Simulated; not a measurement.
# CmAs (rocksalt): which electronic and magnetic state is lowest

Task: compare starts of the moments and shells of CmAs (rocksalt) at a fixed cell.

Program: an electronic-structure code. Level of theory: DFT PBE, scalar-relativistic, plane waves, PAW. These are calculated values, not measurements.

1 further run of the same task is left out (for a known fault of the program).

### Step 1. The structure to begin with

Symmetry: Fm-3m, No. 225, cubic system. Conventional cell: a = 5.929 Å, b = 5.929 Å, c = 5.929 Å, α = 90.00°, β = 90.00°, γ = 90.00°. Around Cm (site symmetry m-3m) lie 6 As at 2.96 Å. As (site symmetry m-3m) has 6 Cm at 2.96 Å as nearest neighbours.

Structure file:

```xyz
2
Lattice="0.0000 2.9647 2.9647 2.9647 0.0000 2.9647 2.9647 2.9647 0.0000" Properties=species:S:1:pos:R:3 pbc="T T T"
Cm    2.9647    2.9647    2.9647
As    0.0000    0.0000    0.0000
```

An earlier run at PBE left this cell at 26.059 Å³/atom and -0.02 GPa (10×10×10 mesh), a metal on this mesh, moments in the atoms' spheres Cm 6.71; As -0.08 μB.

### Step 2. No spin polarisation

input.yaml

```yaml
crystal:
  lattice:
    - [0.0, 2.964726756, 2.964726756]
    - [2.964726756, 0.0, 2.964726756]
    - [2.964726756, 2.964726756, 0.0]
  atoms:
    - { symbol: Cm, position: [0.5, 0.5, 0.5] }
    - { symbol: As, position: [0.0, 0.0, 0.0] }
basis:
  ecutwfc: 420
  ecutrho_ratio: 4
kpoints:
  mp_grid: { grid: [10, 10, 10] }
hamiltonian:
  xc: pbe
scf:
  occupations: { method: gaussian, width: 0.05 }
output:
  forces: true
  stress: true
  eigenvalues: true
```

Command:

```
> dft run input.yaml --threads 2 --pin off --max-ram 2662MiB --backend cpu --events-out ev --progress --plain --runs-dir out
```

Standard output, shortened:

```text
Warning: RAYON_NUM_THREADS=2 ignored (pool sized by the plan → 2); use --threads N
band count auto-derived: 23 (N_el = 33.0; filled up to band 17; 21 by the electrons, moments and atoms)
[...]
Pseudopotentials: kind: paw
Pseudopotential: Cm, paw, valence charge 18, recommended cutoff 420 eV (normal), Cm.paw
Pseudopotential: As, paw, valence charge 15, recommended cutoff 420 eV (normal), As.paw
Functional definition: PBE
[...]
Crystal: 2 atoms, lattice volume = 52.118 Å³
Basis set: ecut = 420 eV, 965 PW (Γ), exchange–correlation on 60×60×60 points (8 copies of the dense FFT grid, shifted against one another)
Bands: 23, of which v1, the nominal top of the filled ones, is band 17 counted from 1 (16 counted from 0)
Symmetry: 48 space group operations
Space group: Fm-3m (ITA 225), of the structure as read, at distance tolerance 3.7e-5 Å
k-points: 47 of 1000
[...]
SCF iter   1: F=—  HF=-21047.981726 eV  |F-HF|=—  |Δ(HF+E_count)|=         —  Δρ=9.36e-3  dr2=2.40e-2  ethr=1.77e-3  ⟨swp⟩=5.8  Hψ=4401  notcnv=0
[...]
SCF iter   9: F=-21047.985692 eV  HF=-21047.985692 eV  |F-HF|=1.57e-8  |Δ(HF+E_count)|=   2.83e-8  Δρ=1.10e-5  dr2=1.79e-8  ethr=3.03e-10  ⟨swp⟩=5.0  Hψ=3373  notcnv=0
[...]
SCF converged after 9 iterations
Free energy (F): -21047.985692 eV
[...]
E sigma→0 (E₀):  -21047.963901 eV
Entropy (-TS):   -0.043583 eV (-21.791 meV/atom)
Fermi energy:    12.294808 eV
[...]
--- Forces (eV/Å), atoms counted from 1 ---
  atom   1  Cm     0.00000000     0.00000000     0.00000000
  atom   2  As    -0.00000000     0.00000000     0.00000000
[...]
--- Stress (GPa, compression-positive) ---
       -7.733521      -0.000000       0.000000
       -0.000000      -7.733521       0.000000
        0.000000      -0.000000      -7.733521
  P = ⅓ Tr σ = -7.7335 GPa (-77.335 kbar)
--- Band table (eV; the first three rows and the last of 47) ---
  k-point 0: bands = ["-36.6648", "-22.2070", "-22.2070", "-22.1935", "-22.1935", "-22.1935", "-7.0354", "-7.0354", "-7.0354", "1.5316", "11.2216", "11.2216", "11.2216", "12.1273", "12.3938", "12.3938", "12.3938", "14.3693", "14.3693", "14.3693", "14.4933", "14.4933", "14.4933"]
[...]
```

Wall time 1.3 s (2 threads of an x86-64 CPU, shared host); peak memory 0.47 GiB.

This gives: volume 26.059 Å³/atom, pressure -7.73 GPa, no gap.

### Step 3. Antiferromagnetic, doubled cell, propagation vector (0, 0, 1/2)

input.yaml

```yaml
crystal:
  lattice:
    - [0.0, 2.964726756, 2.964726756]
    - [2.964726756, 0.0, 2.964726756]
    - [5.929453512, 5.929453512, 0.0]
  atoms:
    - { symbol: Cm, position: [0.5, 0.5, 0.25], spin: 7.0 }
    - { symbol: As, position: [0.0, 0.0, 0.0] }
    - { symbol: Cm, position: [0.5, 0.5, 0.75], spin: -7.0 }
    - { symbol: As, position: [0.0, 0.0, 0.5] }
basis:
  ecutwfc: 420
  ecutrho_ratio: 4
kpoints:
  mp_grid: { grid: [10, 10, 5] }
hamiltonian:
  xc: pbe
scf:
  occupations: { method: gaussian, width: 0.05 }
output:
  forces: true
  stress: true
  eigenvalues: true
  populations: true
  write_density: true
  write_potential: true
  elf: true
  volumetric_format: npy
magnetization:
  spin_polarized: true
```

Command:

```
> dft run input.yaml --threads 2 --pin off --max-ram 2662MiB --backend cpu --events-out ev --progress --plain --runs-dir out
```

Standard output, shortened:

```text
Warning: RAYON_NUM_THREADS=2 ignored (pool sized by the plan → 2); use --threads N
Cm: projections on atomic orbitals take those of the free atom [Xe 4f14 5d10] 5f7 6s2 6p6 6d1 7s2, of charge +0.00 (hamiltonian.pseudopotentials.projection_atoms); the dataset's partial waves leave at most 1.5e-4 of an orbital's norm unspanned inside its sphere
[...]
[... 4 set-up lines as earlier in the session ...]
[...]
Crystal: 4 atoms, lattice volume = 104.235 Å³
Basis set: ecut = 420 eV, 1973 PW (Γ), exchange–correlation on 60×60×120 points (8 copies of the dense FFT grid, shifted against one another)
Bands: 48, of which v1, the nominal top of the filled ones, is band 33 counted from 1 (32 counted from 0)
Symmetry: 12 space group operations
Space group: R-3m (ITA 166), of the structure as read, at distance tolerance 4.7e-5 Å
[...]
WARN: an SCF from ferromagnetic starting moments (-7.00, 0.00, -7.00, 0.00 Bohr magnetons, atom by atom) was not made, by what the run has read of turns of its moments that order reads lower: the deck asks for what bars it, or types moments that do (magnetization.spin_polarized, in the [...]
Spin contamination: 6.9709 ħ² per cell (⟨S²⟩ above its minimum at these occupations)
Per-site moments (μB) at R_I (Å): [(6.676288111149891, 1.22294978685), (1.4952801236359002e-16, 1.2229497868499997), (-6.676288111149888, 1.2229497868499997), (-1.4602292195845721e-16, 1.22294978685)]
Free energy (F): -42106.239201 eV
[...]
E sigma→0 (E₀):  -42106.238820 eV
Entropy (-TS):   -0.000762 eV (-0.190 meV/atom)
Fermi energy:    12.581486 eV
[...]
--- Forces (eV/Å), atoms counted from 1 ---
  atom   1  Cm     0.00000000    -0.00000000     0.00000000
  atom   2  As     0.00000000     0.00000000    -0.00000000
  atom   3  Cm     0.00000000     0.00000000     0.00000000
  atom   4  As    -0.00000000    -0.00000000     0.00000000
[...]
--- Stress (GPa, compression-positive) ---
        0.210377       0.102054      -0.102054
        0.102054       0.210377      -0.102054
       -0.102054      -0.102054       0.210377
  P = ⅓ Tr σ = 0.2104 GPa (2.104 kbar)
--- Band table (eV; the first three rows and the last of 116) ---
[...]
--- Löwdin populations: 4 sites ---
  site symbol       q [e]    m [muB]
     0     Cm     17.7038     6.9778
     1     As     15.2610    -0.0000
     2     Cm     17.7038    -6.9778
     3     As     15.2610    -0.0000
  spilling = 0.001066 (of n_electrons = 66.000000)
```

Caution: the run may have ended on a state that is not the lowest; an open 5f shell can settle in several states, and this one may not be the lowest; without spin-orbit coupling the 5f moments are spin alone, and levels and order of states can change in kind; without a U or exact exchange such shells often come out falsely metallic.

Run time: 11 s. Hardware: 2 threads of an x86-64 CPU, shared host; peak memory 0.79 GiB.

Read off: volume 26.059 Å³/atom, pressure 0.21 GPa, a metal on this mesh, moments in the atoms' spheres Cm 6.68, -6.68 μB.

Spin moments on the atoms, as numbers (put along z; the direction is arbitrary without spin–orbit coupling):

```csv
atom,x (μB),y (μB),z (μB)
Cm1,0.00,0.00,6.68
Cm3,0.00,0.00,-6.68
```

Density in a lattice plane of the grid's cell (edges 4.19 and 8.39 Å, at 0.000 of the third edge), which holds As.

Values in e/Å³, 12 rows by 6 columns:
```
 2.07  1.77  0.30  0.09  0.09  0.31
 0.20  0.30  0.20  0.09  0.07  0.09
 0.08  0.09  0.09  0.08  0.09  0.09
 0.20  0.09  0.07  0.09  0.20  0.30
 2.07  0.31  0.09  0.09  0.30  1.77
33.88  2.07  0.20  0.08  0.20  2.07
 2.07  1.77  0.30  0.09  0.09  0.31
 0.20  0.30  0.20  0.09  0.07  0.09
 0.08  0.09  0.09  0.08  0.09  0.09
 0.20  0.09  0.07  0.09  0.20  0.30
 2.07  0.31  0.09  0.09  0.30  1.77
33.88  2.07  0.20  0.08  0.20  2.07
```
Columns run along the first of these edges and rows up along the second, over one cell in 6 and 12 even steps from the bottom left corner. Atoms in the plane (fractional): As at (0.00, 0.00), As at (0.00, 0.50).

ELF in the same plane.

Ten even steps from '0' (0.05) to '9' (0.70):
```
326996115997
988996201499
999996200037
467764100002
112211111221
420000146776
973000269999
999410269988
379951169962
327993139972
326996115997
988996201499
999996200037
467764100002
112211111221
420000146776
973000269999
999410269988
379951169962
327993139972
```
Columns run along the first of these edges and rows up along the second, over one cell in 12 and 20 even steps from the bottom left corner. Atoms in the plane (fractional): As at (0.00, 0.00), As at (0.00, 0.50).

Both are smooth fields of the valence electrons: close to the nuclei they are not physical.

Spin density (up less down) in a lattice plane of the grid's cell (edges 4.19 and 8.39 Å, at 0.000 of the third edge), which holds As.

Values in e/Å³, 12 rows by 6 columns:
```
 0.01  0.01  0.00 -0.01 -0.01  0.00
 0.00  0.00  0.00 -0.01 -0.01 -0.01
-0.01 -0.01 -0.01 -0.01 -0.01 -0.01
 0.00 -0.01 -0.01 -0.01  0.00  0.00
 0.01  0.00 -0.01 -0.01  0.00  0.01
 0.00  0.00  0.00  0.00  0.00  0.00
-0.01 -0.01  0.00  0.01  0.01  0.00
 0.00  0.00  0.00  0.01  0.01  0.01
 0.01  0.01  0.01  0.01  0.01  0.01
 0.00  0.01  0.01  0.01  0.00  0.00
-0.01  0.00  0.01  0.01  0.00 -0.01
 0.00  0.00  0.00  0.00  0.00  0.00
```
Columns run along the first of these edges and rows up along the second, over one cell in 6 and 12 even steps from the bottom left corner. Atoms in the plane (fractional): As at (0.00, 0.00), As at (0.00, 0.50).

Maxima of ELF outside the ion cores: 0.71 beside As, off the lines to its neighbours, 1.2 Å from As.

ELF in the plane through atom 1 (Cm) and two of its nearest As neighbours, 7.2 Å on a side, that atom in the middle and its first bond to the right.

Ten even steps from ' ' (0.09) to '@' (0.70):
```
%%%%######++..::%%@@@@%%####@@@@##::..++%%%%##%%##
##==::==####--::%%@@##::..::##@@%%::--####==::==##
##==..--##%%--::%%@@**::..::##@@%%::--%%##--..==##
####**##%%**..::%%@@@@##++##@@@@%%::..++####**##%%
--**##**==..  ..**@@@@@@@@@@@@@@**..  ..==**##**--
....::::..    ..::--==++++++==--::      ..::::....
%%%%%%%%%%##==..    ..::--::..    ..==##%%%%%%%%##
@@@@@@@@@@@@##::  ::**%%%%##**::  ::%%@@@@@@@@@@@@
%%++--==##@@%%--::##%%++==++%%**::--%%@@%%==--++%%
##::::..++@@%%----####--..--####----%%@@++..::::##
%%++--==%%@@%%--::**%%++==++%%##::--%%@@##==--++%%
@@@@@@@@@@@@%%::  ::**##%%%%**::  ::##@@@@@@@@@@@@
##%%%%%%%%##==..    ..::--::..    ..==##%%%%%%%%%%
....::::..      ::--==++++++==--::..    ..::::....
--**##**==..  ..**@@@@@@@@@@@@@@**..  ..==**##**--
%%##**####++..::%%@@@@##++##@@@@%%::..**%%##**####
##==..--##%%--::%%@@##::..::**@@%%::--%%##--..==##
##==::==####--::%%@@##::..::##@@%%::--####==::==##
##%%##%%%%++..::##@@@@####%%@@@@%%::..++######%%%%
```
Atoms in the plane (Å from the middle): Cm (-3.0, -3.0), Cm (-3.0, 3.0), Cm (0.0, 0.0), As (-3.0, 0.0), Cm (3.0, -3.0), As (0.0, -3.0), Cm (3.0, 3.0), As (0.0, 3.0), As (3.0, 0.0).

### Step 4. Antiferromagnetic, doubled cell, propagation vector (0, 1/2, 1/2)

input.yaml

```yaml
crystal:
  lattice:
    - [0.0, 2.964726756, 2.964726756]
    - [5.929453512, 2.964726756, 2.964726756]
    - [5.929453512, 5.929453512, 0.0]
  atoms:
    - { symbol: Cm, position: [0.5, 0.5, 0.0], spin: 7.0 }
    - { symbol: As, position: [0.0, 0.0, 0.0] }
    - { symbol: Cm, position: [0.5, 0.5, 0.5], spin: -7.0 }
    - { symbol: As, position: [0.0, 0.0, 0.5] }
basis:
  ecutwfc: 420
  ecutrho_ratio: 4
kpoints:
  mp_grid: { grid: [10, 10, 5] }
hamiltonian:
  xc: pbe
scf:
  occupations: { method: gaussian, width: 0.05 }
output:
  forces: true
  stress: true
  eigenvalues: true
  populations: true
magnetization:
  spin_polarized: true
```

Command:

```
> dft run input.yaml --threads 2 --pin off --max-ram 2662MiB --backend cpu --events-out ev --progress --plain --runs-dir out
```

Standard output, shortened:

```text
Warning: RAYON_NUM_THREADS=2 ignored (pool sized by the plan → 2); use --threads N
[...]
Cm: projections on atomic orbitals take those of the free atom [Xe 4f14 5d10] 5f7 6s2 6p6 6d1 7s2, of charge +0.00 (hamiltonian.pseudopotentials.projection_atoms); the dataset's partial waves leave at most 1.5e-4 of an orbital's norm unspanned inside its sphere
[...]
[... 4 set-up lines as earlier in the session ...]
[...]
Crystal: 4 atoms, lattice volume = 104.235 Å³
Basis set: ecut = 420 eV, 1999 PW (Γ), FFT grids on a1, a2−a3, −a1+a2, exchange–correlation on 60×60×80 points (8 copies of the dense FFT grid, shifted against one another)
Bands: 48, of which v1, the nominal top of the filled ones, is band 33 counted from 1 (32 counted from 0)
Symmetry: 16 space group operations
Space group: P4/mmm (ITA 123), of the structure as read, at distance tolerance 4.7e-5 Å
[...]
WARN: an SCF from ferromagnetic starting moments (-7.00, 0.00, -7.00, 0.00 Bohr magnetons, atom by atom) was not made, by what the run has read of turns of its moments that order reads lower: the deck asks for what bars it, or types moments that do (magnetization.spin_polarized, in the [...]
Spin contamination: 6.9820 ħ² per cell (⟨S²⟩ above its minimum at these occupations)
Per-site moments (μB) at R_I (Å): [(6.6665308439600315, 1.22294978685), (0.04443123516961723, 1.2229497868499997), (-6.6665308439600315, 1.2229497868499997), (-0.04443123516961646, 1.22294978685)]
Free energy (F): -42106.255801 eV
[...]
E sigma→0 (E₀):  -42106.255678 eV
Entropy (-TS):   -0.000246 eV (-0.062 meV/atom)
Fermi energy:    12.732229 eV
[...]
--- Forces (eV/Å), atoms counted from 1 ---
  atom   1  Cm     0.00000000    -0.00000000    -0.00000000
  atom   2  As     0.00000000    -0.00000000     0.00000000
  atom   3  Cm     0.00000000     0.00000000    -0.00000000
  atom   4  As     0.00000000     0.00000000     0.00000000
[...]
--- Stress (GPa, compression-positive) ---
        0.480182       0.000000       0.000000
        0.000000      -0.230324      -0.000000
        0.000000       0.000000      -0.230324
  P = ⅓ Tr σ = 0.0065 GPa (0.065 kbar)
--- Band table (eV; the first three rows and the last of 126) ---
[...]
--- Löwdin populations: 4 sites ---
  site symbol       q [e]    m [muB]
     0     Cm     17.7114     6.9809
     1     As     15.2546     0.0744
     2     Cm     17.7114    -6.9809
     3     As     15.2546    -0.0744
  spilling = 0.001028 (of n_electrons = 66.000000)
```

Caution: the run may have ended on a state that is not the lowest; an open 5f shell can settle in several states, and this one may not be the lowest; without spin-orbit coupling the 5f moments are spin alone, and levels and order of states can change in kind; without a U or exact exchange such shells often come out falsely metallic.

Run time: 12 s. Hardware: 2 threads of an x86-64 CPU, shared host; peak memory 0.77 GiB.

Result: volume 26.059 Å³/atom, pressure 0.01 GPa, metallic, moments in the atoms' spheres Cm 6.67, -6.67 μB.

Spin moments on the atoms, as numbers (put along z; the direction is arbitrary without spin–orbit coupling):

| atom | x (μB) | y (μB) | z (μB) |
| --- | --- | --- | --- |
| Cm1 | 0.00 | 0.00 | 6.67 |
| Cm3 | 0.00 | 0.00 | -6.67 |

### Step 5. Small parallel starting moments

input.yaml

```yaml
crystal:
  lattice:
    - [0.0, 2.964726756, 2.964726756]
    - [2.964726756, 0.0, 2.964726756]
    - [2.964726756, 2.964726756, 0.0]
  atoms:
    - { symbol: Cm, position: [0.5, 0.5, 0.5], spin: 0.5 }
    - { symbol: As, position: [0.0, 0.0, 0.0] }
basis:
  ecutwfc: 420
  ecutrho_ratio: 4
kpoints:
  mp_grid: { grid: [10, 10, 10] }
hamiltonian:
  xc: pbe
scf:
  occupations: { method: gaussian, width: 0.05 }
output:
  forces: true
  stress: true
  eigenvalues: true
  populations: true
magnetization:
  spin_polarized: true
```

Command:

```
> dft run input.yaml --threads 2 --pin off --max-ram 2662MiB --backend cpu --events-out ev --progress --plain --runs-dir out
```

Standard output, shortened:

```text
Warning: where an SCF of this run starts from atoms to list the orders of its open shells, Cm (site 0, from 0) starts with 6.90 μB on its 5f shell, in the place of the 0.50 μB that the deck gives it: an open f shell starts with all that it can hold by Hund's first rule. To start from [...]
Warning: RAYON_NUM_THREADS=2 ignored (pool sized by the plan → 2); use --threads N
Cm: projections on atomic orbitals take those of the free atom [Xe 4f14 5d10] 5f7 6s2 6p6 6d1 7s2, of charge +0.00 (hamiltonian.pseudopotentials.projection_atoms); the dataset's partial waves leave at most 1.5e-4 of an orbital's norm unspanned inside its sphere
band count auto-derived: 23 (N_el = 33.0; filled up to band 17; 21 by the electrons, moments and atoms)
[...]
[... 4 set-up lines as earlier in the session ...]
[...]
Crystal: 2 atoms, lattice volume = 52.118 Å³
[...]
SCF converged after 11 iterations
Magnetization: 6.9692 μB (19.9846 up, 13.0154 down)
Absolute magnetization: 7.1451 μB (∫|ρ↑−ρ↓|, with the PAW one-centre terms)
Spin contamination: 0.0398 ħ² per cell (⟨S²⟩ above its minimum at these occupations)
Per-site moments (μB) at R_I (Å): [(6.710950627706239, 1.22294978685), (-0.08432241756361042, 1.22294978685)]
Free energy (F): -21053.132228 eV
[...]
E sigma→0 (E₀):  -21053.132062 eV
Entropy (-TS):   -0.000332 eV (-0.166 meV/atom)
Fermi energy:    12.982859 eV
[...]
--- Forces (eV/Å), atoms counted from 1 ---
  atom   1  Cm     0.00000000     0.00000000     0.00000000
  atom   2  As    -0.00000000     0.00000000    -0.00000000
[...]
--- Stress (GPa, compression-positive) ---
       -0.016951       0.000000       0.000000
        0.000000      -0.016951      -0.000000
       -0.000000      -0.000000      -0.016951
  P = ⅓ Tr σ = -0.0170 GPa (-0.170 kbar)
--- Band table (eV; the first three rows and the last of 94) ---
[... band rows left out ...]
[...]
--- Löwdin populations: 2 sites ---
  site symbol       q [e]    m [muB]
     0     Cm     17.7130     7.1092
     1     As     15.2539    -0.1480
  spilling = 0.001003 (of n_electrons = 33.000000)
```

Caution: an open 5f shell can settle in several states, and this one may not be the lowest; without spin-orbit coupling the 5f moments are spin alone, and levels and order of states can change in kind; without a U or exact exchange such shells often come out falsely metallic.

Wall time 3.8 s (2 threads of an x86-64 CPU, shared host); peak memory 0.52 GiB.

Result: volume 26.059 Å³/atom, pressure -0.02 GPa, a metal on this mesh, moments in the atoms' spheres Cm 6.71; As -0.08 μB.

The typed moments are small, but the first cycle already holds 6.9 μB per cell: the program filled the open shells as in the free atom, so this is no test of a weak start.

### Step 6. The magnetic starts side by side

Energies have the smearing extrapolated to zero.

| start | from the base state (meV/atom) | gap (eV) | pressure (GPa) | moments in spheres (μB) |
| --- | --- | --- | --- | --- |
| ferromagnetic | 0.0 | metal | -0.02 | Cm 6.71; As -0.08 |
| no spin polarisation | 2584.1 | metal | -7.73 | none |
| antiferromagnetic, doubled cell, propagation vector (0, 0, 1/2) | 6.3 | metal | 0.21 | Cm 6.68, -6.68 |
| antiferromagnetic, doubled cell, propagation vector (0, 1/2, 1/2) | 2.1 | metal | 0.01 | Cm 6.67, -6.67 |
| small parallel starting moments | 0.0 | metal | -0.02 | Cm 6.71; As -0.08 |

Propagation vectors are in units of the typed cell's reciprocal vectors.

### Step 7. Summary of results

```
             quantity                value
lowest magnetic start        ferromagnetic
   next in this table  2.1 meV/atom higher
```

The lowest state comes from the start «ferromagnetic», matched within 0.3 meV/atom by «small parallel starting moments»; the next lies 2.1 meV/atom higher. At this cell, forbidding spin polarisation costs 2584 meV/atom. Only a few orders and starts were tried, so a lower state isn't excluded. Spin–orbit coupling is left out, though the cell holds Cm; in elements this heavy it can shift levels and gaps by tenths of an eV.
